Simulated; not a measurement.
This is a single-point calculation with a plane-wave code on GaP (wurtzite); the level of theory is PBE. The cell was relaxed with r2SCAN and then strained (xy shear, engineering strain (angle) +2.5 %), with the atoms relaxed again with r2SCAN; k points keep the names of the unstrained zone.

```yaml
crystal:
  lattice:
    - [3.8421141792, 0.0480264272, 0.0]
    - [-1.8794649836, 3.3033552698, 0.0]
    - [0.0, 0.0, 6.3369870889]
  atoms:
    - { symbol: Ga, position: [0.3336039491, 0.6666221748, 0.0006147701] }
    - { symbol: Ga, position: [0.6663960509, 0.3333778252, 0.5006147701] }
    - { symbol: P, position: [0.3286468397, 0.6668507809, 0.3743852299] }
    - { symbol: P, position: [0.6713531603, 0.3331492191, 0.8743852299] }
kpoints:
  mp_grid: { grid: [12, 12, 4] }
  band_path:
    path:
      - [0.0, 0.0, 0.0]
      - [0.5, 0.0, 0.0]
      - [0.3333333333, 0.3333333333, 0.0]
      - [0.0, 0.0, 0.5]
      - [0.5, 0.0, 0.5]
      - [0.3333333333, 0.3333333333, 0.5]
      - [0.5, 0.5, 0.0]
    npoints: 1
hamiltonian:
  xc: pbe
scf:
  occupations: { method: fermi_dirac, width: 0.02 }
  n_extra_bands: 5
output:
  forces: true
  stress: true
  eigenvalues: true
```

Some lines of the output have been replaced by numbered gaps.
```
Pseudopotential: Ga, paw, valence charge 13, recommended cutoff 420 eV (normal)
Pseudopotential: P, paw, valence charge 5, recommended cutoff 420 eV (normal)
Functional definition: PBE
Crystal: 4 atoms, lattice volume = 81.000 Å³
Basis set: ecut = 420 eV, 1599 PW (Γ)
Bands: 23, of which v1, the nominal top of the filled ones, is band 18 counted from 1 (17 counted from 0)
Symmetry: 2 space group operations
Space group: P21 (ITA 4)
k-points: 222 of 576 (time reversal used)
SCF 1 converged in 6 iterations: F = -9079.055967 eV  dr2 = 7.79e-8
SCF converged after 6 iterations
Free energy (F): -9079.055967 eV
Fermi energy:    7.889707 eV
--- Forces (eV/Å), atoms counted from 1 ---
  atom   1  Ga    -0.00822      0.00002      0.00125
  atom   2  Ga      0.00822    -0.00002      0.00125
  atom   3  P     -0.01171      0.00023    -0.00126
  atom   4  P       0.01171    -0.00023    -0.00126
--- Stress (GPa, compression-positive) ---
[1]
--- Band table (eV; the first three rows and the last of 222) ---
  k-point 0: bands = […, 0.4292, 5.8379, 6.0426, 6.9908, 7.1005, 7.2588, 8.5373, 9.0024, 10.7432, 10.9413, …]
  k-point 1: bands = […, 1.2847, 5.3698, 5.9872, 6.1882, 6.8645, 7.0354, 8.7380, 9.8691, 10.9626, 11.1445, …]
  k-point 2: bands = […, 3.1537, 3.1537, 6.3846, 6.3846, 6.5745, 6.5745, 9.3090, 9.3090, 11.5288, 11.5288, …]
  k-point 221: bands = […, 0.5078, 0.5078, 4.9402, 4.9402, 5.0021, 5.0021, 8.7731, 8.7731, 10.1913, 10.1913, …]
```

Q: What stood in the gaps? They hold the stress.

A:
```
[1]
        2.442765      -1.359404       0.000000
       -1.359404       2.502804       0.000000
        0.000000       0.000000       2.349898
  P = ⅓ Tr σ = 2.4318 GPa (24.318 kbar)
```

PBE gives an indirect gap of 1.275 eV, from Γ to M; the least direct gap is 1.279 eV at Γ. Least and direct gap differ so little that the kind isn't settled. The gap is the least over the mesh and the extra points. With the atoms held, the mean pressure is +2.43 GPa (compression positive).

Command: `dft run input.yaml --threads 4 --pin off --max-ram 4608MiB --backend cpu --events-out ev --progress --plain --runs-dir out`. It took 14 s on 4 threads of Intel(R) Xeon(R) Processor @ 2.70GHz, with other jobs on the host, load about 0.9 per core; peak host memory 0.63 GiB.

Values at 0 K without nuclear motion; spin polarisation is off, and the phase may be a hypothetical one.
